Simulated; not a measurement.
Computed with an electronic-structure code, DFT PBE, scalar-relativistic, plane waves, PAW. All cells share a 420 eV cutoff and Γ-centred k meshes spaced about 0.3 Å⁻¹ or finer (0.25 for metals, 2π included). No spin polarisation.

Temperature and zero-point effects are left out.

Compare these two cells of TaSi₅B₂, each relaxed at this level.

1.

Space group P-3m1 (No. 164). a = 3.218 Å, b = 3.218 Å, c = 12.033 Å, α = 90.00°, β = 90.00°, γ = 120.00°
```
atom  site  symmetry       x       y       z
  Ta    1b      -3m. 0.0000  0.0000  0.5000
  Si    2d       3m. 0.3333  0.6667  0.1369
  Si    2c       3m. 0.0000  0.0000  0.2878
  Si    1a      -3m. 0.0000  0.0000  0.0000
   B    2d       3m. 0.3333  0.6667  0.6251
```

2.

Space group C2 (No. 5). a = 6.379 Å, b = 6.393 Å, c = 5.411 Å, α = 90.00°, β = 91.06°, γ = 90.00°
```
atom  site  symmetry       x       y       z
  Ta    2a         2  0.5000  0.3708  0.0000
  Si    2b         2  0.5000  0.3871  0.5000
  Si    2a         2  0.5000  0.9231  0.0000
  Si    2b         2  0.5000  0.8991  0.5000
  Si    4c         1  0.7603  0.1442  0.6770
   B    4c         1  0.7797  0.1553  0.0568
```

Task: Which is lower in energy, and by how much?

Result: Cell 1 is lower, by 186 meV/atom. Cell 1 has space group P-3m1 (No. 164), 13.5 Å³/atom and no gap on its mesh; cell 2 has space group C2 (No. 5), 13.8 Å³/atom and no gap. Counting Si or Ta atoms around B (for each partner element, those within 1.25 times its shortest distance or 1.15 times the sum of covalent radii, where it is the nearest in units of that sum or under 1.3; a plus sign parts groups by distance over the sum of covalent radii), cell 1 has B 3+3 and cell 2 has B 2+3. Cell 1 and cell 2 both hold Si–Si nets. Even the lower one lies +0.20 eV/atom against the reference forms of the elements (uncorrected), so neither is stable at this level. In cell 1, Ta is surrounded by 6 B at 2.39 Å and 2 Si at 2.55 Å; Si on a site of symmetry 3m is surrounded by 6 Si at 2.48–2.60 Å; around B lie 3 Si at 2.13 Å and 3 Ta at 2.39 Å; 2 more sites not described. In cell 2, Ta has 4 B at 2.27–2.32 Å and 7 Si at 2.71–2.89 Å; around Si on a site of symmetry 2 lie 4 Si at 2.45 Å and 2 Ta at 2.71 Å; B is surrounded by 1 Si at 2.06 Å, 2 Si at 2.24–2.34 Å and 2 Ta at 2.27–2.32 Å; 3 more sites not described. Both come from trial cells of a structure search, whose lowest cell (R3m, 13.4 Å³/atom) lies 53 meV/atom below the lower of the two.

These runs have no spin–orbit coupling, which can matter for Ta. Cells relaxed within their symmetry can be saddle points. Some types were kept out of the candidates beforehand, so the set may lack a known form.

Time and hardware: 3 of the runs behind this (PBE cell relaxation; inputs of 8 atoms) took 90 s to 4.8 min of wall time each, on one thread of Intel Xeon Platinum 8488C (Sapphire Rapids). Launch command: `dft run input.yaml --threads 1 --pin off --max-ram 2560MiB --backend cpu --events-out ev --progress --plain --runs-dir out`. The hosts were shared with other jobs. The program was a development build.
